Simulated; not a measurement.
```xyz
3
Lattice="0.0000 2.4200 2.4200 2.4200 0.0000 2.4200 2.4200 2.4200 0.0000" Properties=species:S:1:pos:R:3 pbc="T T T"
Zr    0.0000    0.0000    0.0000
O     1.2100    1.2100    1.2100
O     3.6300    3.6300    3.6300
```

RPA correlation and exact exchange on PBE orbitals, hard PAW set made for 700 eV; 4×4×4 mesh, wave cutoff 700 eV, correlation extrapolated to infinite response cutoff from cutoffs up to 280 eV, 24 electrons, all correlated, 194 empty bands, long-wavelength term: optical limit. The band count ends below the top response cutoff.

The cell is then scaled evenly to 1.128 times this volume.

Energy change of the cell: PBE -0.716 eV (mean pressure +31.7 GPa).

What change follows for the Hartree-Fock expression on these orbitals, RPA correlation and the RPA total?

The Hartree-Fock expression on these orbitals: -0.649 eV (mean pressure +28.7 GPa). RPA correlation: +0.041 eV (mean pressure -1.8 GPa). The RPA total: -0.607 eV (mean pressure +26.9 GPa).

This ran on a trial build of the method. The cell is a model at fixed atoms and needn't be the relaxed known crystal. Spin-orbit coupling is left out. The correlation step scatters with the plane-wave count, here by about 0.02 eV. The mesh is coarse, so these steps aren't converged.
